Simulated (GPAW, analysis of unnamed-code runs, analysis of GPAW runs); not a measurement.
# Ti on the Ga site in GaAs: charge-transition level, LDA (GPAW)

How near does this set-up come to the measured charge-transition level? Subject: Ti on the Ga site in GaAs. Set-up: LDA, plane waves 500 eV, 32-site cell, LDA lattice, k: the single point 1/4 1/4 1/4 then 2x2x2 shifted, dielectric constants 10.9 and 12.9 (handbook). The model is a cell of 32 host atoms with 1 Ga taken out and 1 Ti put in. The level is the Fermi energy at which two charge states have equal formation energy, after a correction for the images of the charge. A local or semilocal functional is the cheapest first rung.

What was measured. (+1/0) level below the conduction-band bottom: 0.9 eV, by DLTS; Ti(4+/3+) donor level, value from Fig. 2 (“Band-Edge Hydrostatic Deformation Potentials in III-V Semiconductors”, 1987, D. D. Nolte, W. Walukiewicz, and E. E. Haller).

Program: GPAW 26.7.0. Level of theory: GPAW plane-wave PAW DFT, LDA; relaxation of all atoms of a defect supercell. Results are calculated unless marked as measured.

**1. The structure**

The cell holds 32 atoms: 15 Ga, 1 Ti and 16 As. Its edges and angles: a = 9.753 Å, b = 9.753 Å, c = 9.753 Å, α = 109.5°, β = 109.5°, γ = 109.5°. It derives from GaAs (space group F-43m). Nearest the centre at fractional (0.250, 0.500, 0.250): Ti7 at 0.05 Å, As19 at 2.42 Å, As23 at 2.42 Å, As22 at 2.47 Å, As28 at 2.47 Å, Ga10 at 3.93 Å, Ga1 at 3.93 Å, Ga12 at 3.96 Å. The cell carries charge +1.

The host's primitive cell comes from a first run (GPAW plane-wave PAW DFT, LDA; relaxation of cell and atoms of a defect-free cell): vectors of 3.982, 3.982 and 3.982 Å. That is 22.32 Å³ an atom, 1.2 % under the diffraction cell's volume. The supercell is built on it.

**2. Relaxation, charge +1**

Every later number rests on the structure around the defect, so the atoms are relaxed at the host's lattice first.

run.py reads:

```python
import numpy as np
from ase.io import read, write
from ase.parallel import parprint, world
from gpaw import GPAW, PW
from ase.optimize import BFGS

atoms = read('POSCAR')
calc = GPAW(mode=PW(500),
            xc='LDA',
            kpts=[[0.25, 0.25, 0.25]],
            charge=1,
            occupations={'name': 'fermi-dirac', 'width': 0.01},
            nbands=76,
            convergence={'density': 1e-05, 'forces': 0.001},
            maxiter=150,
            symmetry='off',
            txt='gpaw.txt')
atoms.calc = calc
opt = BFGS(atoms, trajectory='relax.traj', logfile='-')
done = opt.run(fmax=0.02, steps=80)
parprint('Converged:', done)
energy = atoms.get_potential_energy()
forces = atoms.get_forces()
parprint(f'Energy: {energy:.6f} eV, largest force {np.linalg.norm(forces, axis=1).max():.4f} eV/A')
calc.write('gs.gpw')
write('final.xyz', atoms)
for s in range(calc.get_number_of_spins()):
    parprint('Levels (eV), spin', s, calc.get_eigenvalues(kpt=0, spin=s)[-16:].round(3))
```

POSCAR reads:

```
Ga Ti Ga As
 1.0000000000000000
    -5.6309931829031061    5.6309931829031106   -5.6309931829031088
     5.6309931829031052    5.6309931829031061    5.6309931829030964
     5.6309931829031186   -5.6309931829031052   -5.6309931829031079
 Ga  Ti  Ga  As 
   6   1   9  16
Direct
  0.0042588117005146  0.0058739016361378  0.0020636335800600
  0.0009331906158324  0.2485439342732347  0.7450912639820773
 -0.0024840030644140  0.4987635110544477  0.5034681132024692
 -0.0032384123565879  0.7530118951682837  0.2494493272044853
  0.2496653408477565  0.0022692392704744  0.7552197409271063
  0.2452909969268675  0.2453708045130218  0.4942606804627543
  0.2530672788970983  0.4982263731034737  0.2536384912583271
  0.2482406377872393  0.7532911406512192 -0.0024482840992819
  0.4943685589561167 -0.0015741735297322  0.4956566955047800
  0.4965912394935744  0.2528617840495205  0.2498598356005751
  0.4960062359443053  0.5004281572841066 -0.0044166293754921
  0.5016539572100406  0.7460490074053855  0.7471934278976093
  0.7486790596960210  0.0030308518403086  0.2541763934019845
  0.7439848528302176  0.2485513010846597 -0.0024857390099168
  0.7533450427454924  0.5022800790075431  0.7561754780636454
  0.7534401809965404  0.7495274618108893  0.4972318111698884
  0.0051636620892290  0.0047988423106563  0.7553547473315569
 -0.0032441054390462  0.2508736430479785  0.4955046022830583
  0.0018706352983129  0.5024659607725865  0.2467694206343314
 -0.0061896718721955  0.7477622957932283 -0.0031041057186836
  0.2540280276889902 -0.0018714775206502  0.5021489361311917
  0.2463516234460989  0.2439136100710826  0.2456326847799195
  0.2537980833142363  0.4978981306202068  0.0021260942258699
  0.2514021070918711  0.7531347886896613  0.7559514274505681
  0.5009270095318274  0.0049511636358977  0.2491652693300681
  0.4966616861158287  0.2445359678848917 -0.0053939720919786
  0.4939846431062145  0.4963046734509104  0.7480814689209115
  0.5060609665314002  0.7516272254633276  0.5027648789497464
  0.7443614421460384 -0.0007158361129326 -0.0031919085266656
  0.7540903711999267  0.2520974777490912  0.7481735425088843
  0.7551413425444260  0.5018952442016502  0.5052184424933267
  0.7455162997187388  0.7444243631064238  0.2483788814670717
```

Launch:

```
> OMP_NUM_THREADS=1 mpirun -n 4 gpaw python run.py > stdout
```

The log of the run:

```text
__  _  _
 | _ |_)|_||  |
 |__||  | ||/\| - 26.7.0

Input parameters:
  mode=PW(ecut=500.0),
  charge=1,
  convergence={'density': 1e-05, 'forces': 0.001},
  kpts=KPoints(kpts=array([[0.25, 0.25, 0.25]])),
  maxiter=150,
  nbands=76,
  occupations=Occupations(name='fermi-dirac', width=0.01),
  symmetry=Symmetry(point_group=False, time_reversal=False),
  xc=XC(name='LDA')

Diagonalizing LCAO Hamiltonian
Converting LCAO to pw mode

                                 As
                              Ga

                                    Ga
                          As
                       Ga      As
                            As
                   As        Ti  As
                Ga  Ga        Ga  Ga
                        As             As
                      Ga            Ga
            As            As  As
                  As       Ga
               Ga            GaAGa
                       As
                    Ga
                        As  As
                          Ga

Atoms  # Å, Bohr magnetons
|    | symbol |         x |         y |         z |    initial magnetic moments |
|----|--------|-----------|-----------|-----------|-----------------------------|
|  0 |     Ga |  0.020715 |  0.045437 | -0.002526 | ( 0.0000,  0.0000,  0.0000) |
|  1 |     Ga |  5.589898 | -2.790800 | -2.801309 | ( 0.0000,  0.0000,  0.0000) |
|  2 |     Ga |  5.657547 | -0.040479 | -0.012504 | ( 0.0000,  0.0000,  0.0000) |
|  3 |     Ga |  5.663088 |  2.817322 |  2.853793 | ( 0.0000,  0.0000,  0.0000) |
|  4 |     Ga |  2.859551 | -2.833995 | -5.645723 | ( 0.0000,  0.0000,  0.0000) |
|  5 |     Ga |  2.783628 | -0.020265 | -2.782729 | ( 0.0000,  0.0000,  0.0000) |
|  6 |     Ti |  2.808726 |  2.802293 | -0.047747 | ( 0.0000,  0.0000,  0.0000) |
|  7 |     Ga |  2.830150 |  5.653405 |  2.857722 | ( 0.0000,  0.0000,  0.0000) |
|  8 |     Ga | -0.001611 | -0.016118 | -5.583690 | ( 0.0000,  0.0000,  0.0000) |
|  9 |     Ga |  0.034520 |  2.813206 | -2.779398 | ( 0.0000,  0.0000,  0.0000) |
| 10 |     Ga |  0.000030 |  5.635785 |  0.049770 | ( 0.0000,  0.0000,  0.0000) |
| 11 |     Ga |  5.583628 |  2.818366 | -2.831254 | ( 0.0000,  0.0000,  0.0000) |
| 12 |     Ga | -2.767474 |  2.801608 | -5.630006 | ( 0.0000,  0.0000,  0.0000) |
| 13 |     Ga | -2.803780 |  5.602961 | -2.775786 | ( 0.0000,  0.0000,  0.0000) |
| 14 |     Ga |  2.844274 |  2.812398 | -5.671764 | ( 0.0000,  0.0000,  0.0000) |
| 15 |     Ga |  2.777876 |  5.663292 | -2.821941 | ( 0.0000,  0.0000,  0.0000) |
| 16 |     As |  4.251343 | -4.197299 | -4.255452 | ( 0.0000,  0.0000,  0.0000) |
| 17 |     As |  4.221118 | -1.395783 | -1.359248 | ( 0.0000,  0.0000,  0.0000) |
| 18 |     As |  4.208406 |  1.450359 |  1.429292 | ( 0.0000,  0.0000,  0.0000) |
| 19 |     As |  4.228019 |  4.193270 |  4.262978 | ( 0.0000,  0.0000,  0.0000) |
| 20 |     As |  1.386629 | -1.407705 | -4.268566 | ( 0.0000,  0.0000,  0.0000) |
| 21 |     As |  1.369428 |  1.377524 | -1.396884 | ( 0.0000,  0.0000,  0.0000) |
| 22 |     As |  1.386498 |  4.220824 |  1.362554 | ( 0.0000,  0.0000,  0.0000) |
| 23 |     As |  7.082011 |  1.399783 | -1.431504 | ( 0.0000,  0.0000,  0.0000) |
| 24 |     As | -1.389789 |  1.445549 | -4.195885 | ( 0.0000,  0.0000,  0.0000) |
| 25 |     As | -1.450092 |  4.204052 | -1.389345 | ( 0.0000,  0.0000,  0.0000) |
| 26 |     As |  4.225506 |  1.363871 | -4.199378 | ( 0.0000,  0.0000,  0.0000) |
| 27 |     As |  4.213848 |  4.250968 | -1.448284 | ( 0.0000,  0.0000,  0.0000) |
| 28 |     As | -4.213499 |  4.205437 | -4.177551 | ( 0.0000,  0.0000,  0.0000) |
| 29 |     As |  1.386242 |  1.452877 | -7.039679 | ( 0.0000,  0.0000,  0.0000) |
| 30 |     As |  1.418855 |  4.233483 | -4.270909 | ( 0.0000,  0.0000,  0.0000) |
| 31 |     As |  1.392471 |  6.991226 | -1.404768 | ( 0.0000,  0.0000,  0.0000) |

Unit cell  # Å
| periodic |         x |         y |         z |  lengths |     angles |
|----------|-----------|-----------|-----------|----------|------------|
|      yes | -5.630993 |  5.630993 | -5.630993 | 9.753166 | 109.471221 |
|      yes |  5.630993 |  5.630993 |  5.630993 | 9.753166 | 109.471221 |
|      yes |  5.630993 | -5.630993 | -5.630993 | 9.753166 | 109.471221 |

Number of symmetries: 1
Symmetry operations  # r_c * U_cc + t_c -> r_c
|   | kind |            matrix            |
|---|------|------------------------------|
| 0 |  E   |  1, 0, 0,  0, 1, 0,  0, 0, 1 |

BZ-sampling:
  Number of BZ points: 1
  Number of IBZ points: 1

K-points  # in reciprocal-cell coordinates
|   |                                coordinates |     weight |
|---|--------------------------------------------|------------|
| 0 | (  0.25000000,   0.25000000,   0.25000000) | 1.00000000 |

Plane wave coefficients: 18060
Cutoff: 500.0 eV

Spin-components: 1 (collinear spins)
Bands:           76
Projectors:      161
Spin-degeneracy: 2
Datatype:        complex128

Density:
  Valence electrons: 137.0
  Components: 1
  Grid points: [54 54 54]
  Charge: 1.0  # |e|

Potential:
  Grid points: [54 54 54]

species:
  Ga:
    name:    Gallium
    Z:       31.0
    valence: 3
    core:    28
    charge:  0.0  # [|e|]
    compensation charges:
      type: gauss
      rc: 0.37  # [Å]
      lmax: 2
    cutoffs:
      filter: 2.06  # [Å]
      core: 4.17  # [Å]
    projectors
    | kind |    occ | energy [eV] | rcut [Å] |
    |------|--------|-------------|----------|
    |   4s |  2.000 |      -9.167 |    1.164 |
    |   4p |  1.000 |      -2.734 |    1.164 |
    |    s |        |      18.045 |    1.164 |
    |    p |        |      24.478 |    1.164 |
    |    d |        |       0.000 |    1.164 |

    Using partial waves for Ga as LCAO basis

  Ti:
    name:    Titanium
    Z:       22.0
    valence: 12
    core:    10
    charge:  0.0  # [|e|]
    compensation charges:
      type: gauss
      rc: 0.38  # [Å]
      lmax: 2
    cutoffs:
      filter: 2.23  # [Å]
      core: 1.02  # [Å]
    projectors
    | kind |    occ | energy [eV] | rcut [Å] |
    |------|--------|-------------|----------|
    |   3s |  2.000 |     -62.257 |    1.270 |
    |   4s |  2.000 |      -4.593 |    1.270 |
    |   3p |  6.000 |     -38.791 |    1.058 |
    |   4p |  0.000 |      -1.536 |    1.058 |
    |   3d |  2.000 |      -4.463 |    1.058 |
    |    d |        |      22.748 |    1.058 |

    Using partial waves for Ti as LCAO basis

  As:
    name:    Arsenic
    Z:       33.0
    valence: 5
    core:    28
    charge:  0.0  # [|e|]
    compensation charges:
      type: gauss
      rc: 0.33  # [Å]
      lmax: 2
    cutoffs:
      filter: 1.87  # [Å]
      core: 2.96  # [Å]
[...]
Unit cell  # Å
| periodic |         x |         y |         z |  lengths |     angles |
|----------|-----------|-----------|-----------|----------|------------|
|      yes | -5.630993 |  5.630993 | -5.630993 | 9.753166 | 109.471221 |
|      yes |  5.630993 |  5.630993 |  5.630993 | 9.753166 | 109.471221 |
|      yes |  5.630993 | -5.630993 | -5.630993 | 9.753166 | 109.471221 |

Initialization done in: 0.441 s

convergence criteria:
- Maximum integral of absolute [dens]ity change: 1e-05 electrons / valence electron
- Maximum change in the atomic [forces] across last 2 cycles: 0.001 eV/Ang OR
Maximum error relative to the maximum force is below inf
- Maximum [total energy] change in last 3 cyles: 0.0005 eV / valence electron
- Maximum integral of absolute [eigenst]ate change: 4e-08 eV^2 / valence electron
maximum number of iterations: 150

SCF iterations
|iter     | |      energy | eigst |  dens |force |
|---------|-|-------------|-------|-------|------|
|iter:   1| | -160.107989c| -4.96 |       |      |
[...]
|iter:   3| | -160.107894c| -5.86 | -3.49 |      |
|iter:   4| | -160.107885c| -6.60 | -3.84 |      |
|iter:   5| | -160.107888c| -6.27 | -4.18 |      |
|iter:   6| | -160.107883c| -6.57 | -4.19 |      |
|iter:   7| | -160.107883c| -7.45c| -4.53 |      |
|iter:   8| | -160.107883c| -8.26c| -4.98 |      |
|iter:   9| | -160.107883c| -8.25c| -5.21c|-1.61 |
|iter:  10| | -160.107883c| -8.81c| -5.77c|-4.03c|

Converged in 10 steps
SCF loop duration: 11.303 s (1.130 s/step)
Energy contributions relative to reference atoms: (reference = -1798013.315784)

Energy contributions:
  Kinetic:         409.987477
  Coulomb:        -375.047741
  Zero:              0.262450
  External:          0.000000
  Xc:             -195.310070
  Entropy:          -0.000000
  Spinorbit:         0.000000
  ----------------------------
  Free energy:    -160.107883
  Extrapolated:   -160.107883

dipole moment: (-34.433953, 40.060974, -152.955906)  # |e|*Ang

Fermi level: 4.499
Eigenvalues  # (at kpt = [0.250, 0.250, 0.250])
| band index |      eig [eV] | occ [0-2] |
|------------|---------------|-----------|
[...]
|        ... |               |           |
[...]
Gap: 1.166 eV
Transition (v -> c):
  (s=0, k=0, n=67, [0.25, 0.25, 0.25]) -> (s=0, k=0, n=68, [0.25, 0.25, 0.25])
No difference between direct/indirect transitions

Forces  # eV/Ang
|        x |        y |        z |
|----------|----------|----------|
[...]
As
                              Ga

                                   Ga
                          As
                       Ga
                           ATi As
                   As           As
                Ga  Ga        Ga Ga
                        As            As
                     Ga            Ga
            As            As As
                           Ga
               GaAs         Ga AGa
                      As
                    Ga
                        As As
                         Ga

Atoms  # Å, Bohr magnetons
|    | symbol |         x |         y |         z |    initial magnetic moments |
|----|--------|-----------|-----------|-----------|-----------------------------|
[...]
|  6 |     Ti |  2.817261 |  2.814681 |  0.004659 | ( 0.0000,  0.0000,  0.0000) |
[...]
|  8 |     Ga |  0.014681 |  0.010271 | -5.611662 | ( 0.0000,  0.0000,  0.0000) |
|  9 |     Ga | -0.008611 |  2.833103 | -2.822888 | ( 0.0000,  0.0000,  0.0000) |
| 10 |     Ga | -0.008601 |  5.643914 | -0.008327 | ( 0.0000,  0.0000,  0.0000) |
| 11 |     Ga |  5.641706 |  2.798087 | -2.822059 | ( 0.0000,  0.0000,  0.0000) |
| 12 |     Ga | -2.812861 |  2.811437 | -5.620990 | ( 0.0000,  0.0000,  0.0000) |
| 13 |     Ga | -2.831835 |  5.617322 | -2.799221 | ( 0.0000,  0.0000,  0.0000) |
| 14 |     Ga |  2.815025 |  2.814693 | -5.623739 | ( 0.0000,  0.0000,  0.0000) |
| 15 |     Ga |  2.801928 |  5.648121 | -2.825014 | ( 0.0000,  0.0000,  0.0000) |
[...]
| 24 |     As | -1.406838 |  1.413345 | -4.218283 | ( 0.0000,  0.0000,  0.0000) |
| 25 |     As | -1.410759 |  4.222547 | -1.401302 | ( 0.0000,  0.0000,  0.0000) |
| 26 |     As |  4.218850 |  1.408245 | -4.224924 | ( 0.0000,  0.0000,  0.0000) |
| 27 |     As |  4.219967 |  4.222214 | -1.401760 | ( 0.0000,  0.0000,  0.0000) |
| 28 |     As | -4.220138 |  4.213147 | -4.221394 | ( 0.0000,  0.0000,  0.0000) |
| 29 |     As |  1.411726 |  1.411118 | -7.026713 | ( 0.0000,  0.0000,  0.0000) |
| 30 |     As |  1.412164 |  4.222330 | -4.226298 | ( 0.0000,  0.0000,  0.0000) |
| 31 |     As |  1.413165 |  7.046277 | -1.397160 | ( 0.0000,  0.0000,  0.0000) |

Unit cell  # Å
| periodic |         x |         y |         z |  lengths |     angles |
|----------|-----------|-----------|-----------|----------|------------|
|      yes | -5.630993 |  5.630993 | -5.630993 | 9.753166 | 109.471221 |
|      yes |  5.630993 |  5.630993 |  5.630993 | 9.753166 | 109.471221 |
|      yes |  5.630993 | -5.630993 | -5.630993 | 9.753166 | 109.471221 |

Initialization done in: 0.439 s

convergence criteria:
- Maximum integral of absolute [dens]ity change: 1e-05 electrons / valence electron
- Maximum change in the atomic [forces] across last 2 cycles: 0.001 eV/Ang OR
Maximum error relative to the maximum force is below inf
- Maximum [total energy] change in last 3 cyles: 0.0005 eV / valence electron
- Maximum integral of absolute [eigenst]ate change: 4e-08 eV^2 / valence electron
maximum number of iterations: 150

SCF iterations
|iter     | |      energy | eigst |  dens |force |
|---------|-|-------------|-------|-------|------|
|iter:   1| | -160.108051c| -5.63 |       |      |
|iter:   2| | -160.108046c| -6.92 | -3.70 |      |
|iter:   3| | -160.108027c| -6.68 | -3.76 |      |
|iter:   4| | -160.108024c| -6.92 | -4.09 |      |
|iter:   5| | -160.108024c| -7.03 | -4.45 |      |
|iter:   6| | -160.108023c| -7.55c| -4.56 |      |
|iter:   7| | -160.108023c| -8.24c| -4.91 |      |
|iter:   8| | -160.108023c| -8.35c| -5.27c|-1.82 |
|iter:   9| | -160.108023c| -9.26c| -5.71c|-3.82c|

Converged in 9 steps
SCF loop duration: 10.073 s (1.119 s/step)
Energy contributions relative to reference atoms: (reference = -1798013.315784)

Energy contributions:
  Kinetic:         409.986981
  Coulomb:        -375.047384
  Zero:              0.262437
  External:          0.000000
  Xc:             -195.310057
  Entropy:          -0.000000
  Spinorbit:         0.000000
  ----------------------------
  Free energy:    -160.108023
  Extrapolated:   -160.108023

dipole moment: (-34.429055, 40.116159, -152.884272)  # |e|*Ang

Fermi level: 4.499
Eigenvalues  # (at kpt = [0.250, 0.250, 0.250])
| band index |      eig [eV] | occ [0-2] |
|------------|---------------|-----------|
[...]
|        ... |               |           |
[...]
|         68 |         5.294 |     0.000 |
|         69 |         5.295 |     0.000 |
|         70 |         6.153 |     0.000 |
|         71 |         6.154 |     0.000 |
|         72 |         6.156 |     0.000 |
|         73 |         6.333 |     0.000 |
|         74 |         6.334 |     0.000 |
|         75 |         6.335 |     0.000 |

Gap: 1.166 eV
Transition (v -> c):
  (s=0, k=0, n=67, [0.25, 0.25, 0.25]) -> (s=0, k=0, n=68, [0.25, 0.25, 0.25])
No difference between direct/indirect transitions

Forces  # eV/Ang
|        x |        y |        z |
|----------|----------|----------|
[...]
| -0.00223 | -0.01188 | -0.00812 |  # As  24
| -0.00700 | -0.00320 |  0.00854 |  # As  25
| -0.00249 |  0.01255 |  0.00206 |  # As  26
| -0.00080 |  0.00006 | -0.00234 |  # As  27
|  0.00082 |  0.01054 |  0.00117 |  # As  28
|  0.00761 |  0.00082 |  0.00142 |  # As  29
|  0.00897 | -0.00434 |  0.00386 |  # As  30
|  0.00845 |  0.00054 | -0.00184 |  # As  31

# Writing to gs.gpw (mode='')
```

It took 3.4 min on 4 MPI ranks of Arm Neoverse V2, shared host; peak memory 1.2 GiB; 14 min of CPU time.

[end of part 1 of 4]

[Logs are printed without paths, hosts, clocks, repeated set-up lines and the standing remarks that a program may print on its own settings, such as how far it seeks lower states.]

[Hosts, paths, dates, database ids (printed as entryN), source tags and the programs' standing remarks are cut or masked in the printed files.]

[For some hosts the program warned that the k-mesh of the response run may be too coarse for force constants and the static dielectric constant; such warnings are not shown here.]
